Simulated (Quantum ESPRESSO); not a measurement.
TiAs in Quantum ESPRESSO: the effect of dispersion

Crystal: TiAs.

```
Ti As
1.0
     0.00000    2.88157    2.88157
     2.88157    0.00000    2.88157
     2.88157    2.88157    0.00000
Ti As
1 1
Cartesian
  0.0000 0.0000 0.0000
  4.3224 4.3224 4.3224
```

The cell was built by a generator and needn't be a form met in nature.

Alike in all runs:

* Program: Quantum ESPRESSO 7.5
* Task: phonons
* Potentials or basis: GBRV 1.5 PBE
* Cutoff: 612 eV
* Density cutoff: 4898 eV
* k mesh: 8 × 8 × 8
* Occupations: cold, width 0.2 eV
* Spin: no spin polarisation

Each run relaxes the cell or the atoms first.

Question: One run gave: relaxed volume 24.36 Å³/atom; highest phonon frequency 274 cm⁻¹. Which dispersion did it use?
A. D2
B. none
C. rev-vdW-DF2
D. rVV10
E. D3(BJ) two-body

Answer: D.

```tsv
dispersion	functional	relaxed volume (Å³/atom)	highest phonon frequency (cm⁻¹)
none	PBE	23.99	276
D2	PBE	23.06	291
D3(BJ) two-body	PBE	23.07	292
rVV10	rPW86PBE	24.36	274
rev-vdW-DF2	rev-vdW-DF2	23.62	284
```

Caveats: pairwise dispersion overbinds metals, which lowers pressure and volume (some runs); the potentials were made for another functional, which shifts forces and pressure (some runs); before the sum rule the acoustic modes lie tens of cm⁻¹ from zero, a sign that the density grid also shifts the optical modes (some runs).

Cost: 5 timed runs behind this needed 5.1 to 12 min of wall time each (median 5.7 min), on one thread of Intel Xeon Platinum 8488C (Sapphire Rapids). Of these: PBE+D2 phonon run, 5.1 min; PBE phonon run, 5.7 min; rev-vdW-DF2 phonon run, 12 min. The times give a sense of scale, and aren't a controlled comparison. The hosts were shared, so the times are rough.
